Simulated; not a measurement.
# EuO (CsCl type): the equilibrium volume

At what volume is EuO (CsCl type) free of pressure? The cell was built by placing the elements on the sites of a structure type; the runs don't test whether it is the stable form.

Program: an electronic-structure code. Level of theory: DFT PBEsol, scalar-relativistic, plane waves, PAW. These are calculated values, not measurements.

## Step 1: The starting structure

The structure is cubic, space group Pm-3m (No. 221). Conventional cell: a = 3.079 Å, b = 3.079 Å, c = 3.079 Å, α = 90.00°, β = 90.00°, γ = 90.00°. Eu (site symmetry m-3m) has 8 O at 2.67 Å as nearest neighbours. Around O (site symmetry m-3m) lie 8 Eu at 2.67 Å.

As a file:

```xyz
2
Lattice="3.0793 0.0000 0.0000 0.0000 3.0793 0.0000 0.0000 0.0000 3.0793" Properties=species:S:1:pos:R:3 pbc="T T T"
Eu    0.0000    0.0000    0.0000
O     1.5396    1.5396    1.5396
```

Starting moments: Eu 7.00 μB.

## Step 2: The first run

input.yaml reads:

```yaml
crystal:
  lattice:
    - [3.0792703702, 0.0, 0.0]
    - [0.0, 3.0792703702, 0.0]
    - [0.0, 0.0, 3.0792703702]
  atoms:
    - { symbol: Eu, position: [0.0, 0.0, 0.0], spin: 7.0 }
    - { symbol: O, position: [0.5, 0.5, 0.5] }
basis:
  ecutwfc: 420
  ecutrho_ratio: 4
kpoints:
  mp_grid: { grid: [12, 12, 12] }
hamiltonian:
  xc: pbesol
scf:
  occupations: { method: gaussian, width: 0.05 }
output:
  forces: true
  stress: true
  eigenvalues: true
  populations: true
magnetization:
  spin_polarized: true
```

On the command line:

```console
$ dft run input.yaml --threads 4 --pin off --max-ram 8192MiB --backend cpu --events-out ev --progress --plain --runs-dir out
```

Log, cut to the lines that bear on the results:

```text
Warning: RAYON_NUM_THREADS=4 ignored (pool sized by the plan → 4); use --threads N
Eu: projections on atomic orbitals take those of the free atom [Kr 4d10] 4f7 5s2 5p6 5d0 6s2, of charge +0.00 (hamiltonian.pseudopotentials.projection_atoms); the dataset's partial waves leave at most 1.0e-3 of an orbital's norm unspanned inside its sphere
[...]
Pseudopotentials: kind: paw
Pseudopotential: Eu, paw, valence charge 17, recommended cutoff 420 eV (normal), Eu.paw
Pseudopotential: O, paw, valence charge 6, recommended cutoff 420 eV (normal), O.paw
Functional definition: PBEsol
[...]
Crystal: 2 atoms, lattice volume = 29.197 Å³
Basis set: ecut = 420 eV, 587 PW (Γ), exchange–correlation on 48×48×48 points (8 copies of the dense FFT grid, shifted against one another)
Bands: 19, of which v1, the nominal top of the filled ones, is band 12 counted from 1 (11 counted from 0)
Symmetry: 48 space group operations
Space group: Pm-3m (ITA 221), of the structure as read, at distance tolerance 3.1e-5 Å
Magnetic group: BNS 221.92 (UNI 1594), of the structure as read, at distance tolerance 3.1e-5 Å
k-points: 84 of 1728
[...]
Starting moments: Σ|m| = 7 μB on 1 of 2 sites
[...]
SCF iter   1: F=—  HF=-9227.713049 eV  |F-HF|=—  |Δ(HF+E_count)|=         —  Δρ=5.90e-2 (↑5.33e-2 ↓5.90e-2)  dr2=3.61e0  dr2_m=1.92e-1  M=6.889 μB ∫|m|=6.962 μB  β_m=0.30  ethr=3.10e-3  ⟨swp⟩=5.5  Hψ=13237  notcnv=0
[...]
SCF iter  14: F=-9227.613719 eV  HF=-9227.613719 eV  |F-HF|=1.69e-8  |Δ(HF+E_count)|=   1.34e-8  Δρ=9.26e-6 (↑9.26e-6 ↓7.04e-7)  dr2=1.80e-8  dr2_m=5.73e-9  M=6.998 μB ∫|m|=7.133 μB  ethr=6.30e-11  ⟨swp⟩=5.3  Hψ=11943  notcnv=0
[...]
SCF converged after 14 iterations
Magnetization: 6.9976 μB (14.9988 up, 8.0012 down)
Absolute magnetization: 7.1333 μB (∫|ρ↑−ρ↓|, with the PAW one-centre terms)
Spin contamination: 0.0119 ħ² per cell (⟨S²⟩ above its minimum at these occupations)
Per-site moments (μB) at R_I (Å): [(6.715181013819283, 1.100024625856989), (-0.04944960985013007, 1.100024625856989)]
Free energy (F): -9227.613719 eV
[...]
E sigma→0 (E₀):  -9227.612829 eV
Entropy (-TS):   -0.001780 eV (-0.890 meV/atom)
Fermi energy:    16.226778 eV
[...]
--- Forces (eV/Å), atoms counted from 1 ---
  atom   1  Eu    -0.00000000     0.00000000    -0.00000000
  atom   2  O      0.00000000    -0.00000000    -0.00000000
[...]
--- Stress (GPa, compression-positive) ---
       -5.254581      -0.000000       0.000000
       -0.000000      -5.254581       0.000000
        0.000000       0.000000      -5.254581
  P = ⅓ Tr σ = -5.2546 GPa (-52.546 kbar)
--- Band table (eV; the first three rows and the last of 168) ---
  k-point 0 ↑: bands = ["-25.5271", "-3.4524", "-3.4524", "-3.4524", "-2.3061", "13.1652", "13.1652", "13.1652", "14.9509", "14.9509", "15.7126", "15.7126", "15.7126", "16.0236", "16.1961", "16.1961", "16.1961", "17.5332", "23.5727"]
[...]
--- Löwdin populations: 2 sites ---
  site symbol       q [e]    m [muB]
     0     Eu     16.4590     7.0533
     1      O      6.5034    -0.0631
  spilling = 0.001634 (of n_electrons = 23.000000)
```

Wall time 3.5 s (4 threads of Arm Neoverse V2, shared host); peak memory 0.4 GiB.

Result: volume 14.599 Å³/atom, pressure -5.25 GPa, a metal on this mesh, moments in the atoms' spheres Eu 6.72 μB.

## Step 3: Stepping to 14.087 Å³/atom

input.yaml, as its differences from that of step 2:

```diff
@@ -2,7 +2,7 @@
   lattice:
-    - [3.0792703702, 0.0, 0.0]
-    - [0.0, 3.0792703702, 0.0]
-    - [0.0, 0.0, 3.0792703702]
+    - [3.0428859836, 0.0, 0.0]
+    - [0.0, 3.0428859836, 0.0]
+    - [0.0, 0.0, 3.0428859836]
   atoms:
-    - { symbol: Eu, position: [0.0, 0.0, 0.0], spin: 7.0 }
+    - { symbol: Eu, position: [0.0, 0.0, 0.0], spin: 7.39 }
     - { symbol: O, position: [0.5, 0.5, 0.5] }
```

On the command line:

```console
$ dft run input.yaml --threads 4 --pin off --max-ram 8192MiB --backend cpu --events-out ev --progress --plain --runs-dir out
```

Log, cut to the lines that bear on the results:

```text
Warning: where an SCF of this run starts from atoms to list the orders of its open shells, Eu (site 0, from 0) starts with 6.32 μB on its 4f shell and 0.68 μB on its 5d shell, in the place of the 7.39 μB that the deck gives it: its open shells can hold no more by Hund's first rule. To [...]
Warning: RAYON_NUM_THREADS=4 ignored (pool sized by the plan → 4); use --threads N
Eu: projections on atomic orbitals take those of the free atom [Kr 4d10] 4f7 5s2 5p6 5d0 6s2, of charge +0.00 (hamiltonian.pseudopotentials.projection_atoms); the dataset's partial waves leave at most 1.0e-3 of an orbital's norm unspanned inside its sphere
[...]
[... 4 set-up lines as earlier in the session ...]
[...]
Crystal: 2 atoms, lattice volume = 28.175 Å³
[...]
Spin contamination: 0.0117 ħ² per cell (⟨S²⟩ above its minimum at these occupations)
Per-site moments (μB) at R_I (Å): [(6.693614852417683, 1.0870268320795946), (-0.04516227371984185, 1.0870268320795946)]
Free energy (F): -9227.636046 eV
[...]
E sigma→0 (E₀):  -9227.635051 eV
Entropy (-TS):   -0.001989 eV (-0.995 meV/atom)
Fermi energy:    16.900347 eV
[...]
--- Forces (eV/Å), atoms counted from 1 ---
  atom   1  Eu     0.00000000     0.00000000     0.00000000
  atom   2  O      0.00000000    -0.00000000     0.00000000
[...]
--- Stress (GPa, compression-positive) ---
       -1.600636       0.000000       0.000000
       -0.000000      -1.600636       0.000000
        0.000000       0.000000      -1.600636
  P = ⅓ Tr σ = -1.6006 GPa (-16.006 kbar)
--- Band table (eV; the first three rows and the last of 168) ---
  k-point 0 ↑: bands = ["-24.8891", "-2.7303", "-2.7303", "-2.7303", "-1.8052", "13.7553", "13.7553", "13.7553", "15.5045", "15.5045", "16.3574", "16.3574", "16.3574", "16.6889", "16.8782", "16.8782", "16.8782", "18.5223", "24.4594", "24.4594"]
[...]
--- Löwdin populations: 2 sites ---
  site symbol       q [e]    m [muB]
     0     Eu     16.4779     7.0416
     1      O      6.4858    -0.0579
  spilling = 0.001579 (of n_electrons = 23.000000)
```

Wall time 3 s (4 threads of Arm Neoverse V2, shared host); peak memory 0.41 GiB.

In short: volume 14.087 Å³/atom, pressure -1.60 GPa, metallic, moments in the atoms' spheres Eu 6.69 μB.

## Step 4: Volume 13.892 Å³/atom

input.yaml, as its differences from that of step 3:

```diff
@@ -2,7 +2,7 @@
   lattice:
-    - [3.0428859836, 0.0, 0.0]
-    - [0.0, 3.0428859836, 0.0]
-    - [0.0, 0.0, 3.0428859836]
+    - [3.0287366176, 0.0, 0.0]
+    - [0.0, 3.0287366176, 0.0]
+    - [0.0, 0.0, 3.0287366176]
   atoms:
-    - { symbol: Eu, position: [0.0, 0.0, 0.0], spin: 7.39 }
+    - { symbol: Eu, position: [0.0, 0.0, 0.0], spin: 7.36 }
     - { symbol: O, position: [0.5, 0.5, 0.5] }
```

On the command line:

```console
$ dft run input.yaml --threads 4 --pin off --max-ram 8192MiB --backend cpu --events-out ev --progress --plain --runs-dir out
```

Log, cut to the lines that bear on the results:

```text
Warning: where an SCF of this run starts from atoms to list the orders of its open shells, Eu (site 0, from 0) starts with 6.32 μB on its 4f shell and 0.68 μB on its 5d shell, in the place of the 7.36 μB that the deck gives it: its open shells can hold no more by Hund's first rule. To [...]
Warning: RAYON_NUM_THREADS=4 ignored (pool sized by the plan → 4); use --threads N
Eu: projections on atomic orbitals take those of the free atom [Kr 4d10] 4f7 5s2 5p6 5d0 6s2, of charge +0.00 (hamiltonian.pseudopotentials.projection_atoms); the dataset's partial waves leave at most 1.0e-3 of an orbital's norm unspanned inside its sphere
[...]
[... 4 set-up lines as earlier in the session ...]
[...]
Crystal: 2 atoms, lattice volume = 27.783 Å³
[...]
Spin contamination: 0.0116 ħ² per cell (⟨S²⟩ above its minimum at these occupations)
Per-site moments (μB) at R_I (Å): [(6.686121361818109, 1.0819721765381738), (-0.04343302029777385, 1.0819721765381738)]
Free energy (F): -9227.637925 eV
[...]
E sigma→0 (E₀):  -9227.636893 eV
Entropy (-TS):   -0.002065 eV (-1.032 meV/atom)
Fermi energy:    17.172912 eV
[...]
--- Forces (eV/Å), atoms counted from 1 ---
  atom   1  Eu    -0.00000000    -0.00000000     0.00000000
  atom   2  O      0.00000000     0.00000000     0.00000000
[...]
--- Stress (GPa, compression-positive) ---
        0.039923       0.000000       0.000000
       -0.000000       0.039923       0.000000
        0.000000       0.000000       0.039923
  P = ⅓ Tr σ = 0.0399 GPa (0.399 kbar)
--- Band table (eV; the first three rows and the last of 168) ---
  k-point 0 ↑: bands = ["-24.6343", "-2.4408", "-2.4408", "-2.4408", "-1.6034", "13.9924", "13.9924", "13.9924", "15.7253", "15.7253", "16.6176", "16.6176", "16.6176", "16.9574", "17.1533", "17.1533", "17.1533", "18.9219", "24.8149", "24.8149"]
[...]
--- Löwdin populations: 2 sites ---
  site symbol       q [e]    m [muB]
     0     Eu     16.4853     7.0392
     1      O      6.4788    -0.0559
  spilling = 0.001558 (of n_electrons = 23.000000)
```

Wall time 3.3 s (4 threads of Arm Neoverse V2, shared host); peak memory 0.4 GiB.

Read off: volume 13.892 Å³/atom, pressure 0.04 GPa, metallic, moments in the atoms' spheres Eu 6.69 μB.

## Step 5: The volume search in one table

```tsv
step	level	mesh	relaxed	volume (Å³/atom)	pressure (GPa)
2	PBEsol	12×12×12	nothing	14.599	-5.25
3	PBEsol	12×12×12	nothing	14.087	-1.60
4	PBEsol	12×12×12	nothing	13.892	0.04
```

How the cell compares, before and after:

| cell as typed | before | after | change |
| --- | --- | --- | --- |
| a (Å) | 3.079 | 3.029 | -1.6 % |
| b (Å) | 3.079 | 3.029 | -1.6 % |
| c (Å) | 3.079 | 3.029 | -1.6 % |
| volume (Å³/atom) | 14.599 | 13.892 | -4.8 % |
| shortest distance (Å) | 2.667 | 2.623 | -1.6 % |
| space group | Pm-3m | Pm-3m | same |

## Step 6: Results

| quantity | value |
| --- | --- |
| volume | 13.892 Å³/atom |
| pressure | 0.04 GPa |
| conventional cell | a = 3.029 Å, b = 3.029 Å, c = 3.029 Å, α = 90.00°, β = 90.00°, γ = 90.00° |
| gap on the mesh | none (metal) |
| spin moments in spheres | Eu 6.69 μB |

What this shows: From the first run shown, the volume went from 14.60 to 13.89 Å³/atom (-4.8 %) in 3 runs, where the pressure is zero within 0.04 GPa. No U or exact exchange acts on the open f shell of Eu, so the metal found here may be the functional's error. Spin–orbit coupling is left out, though the cell holds Eu; it splits the 4f levels.
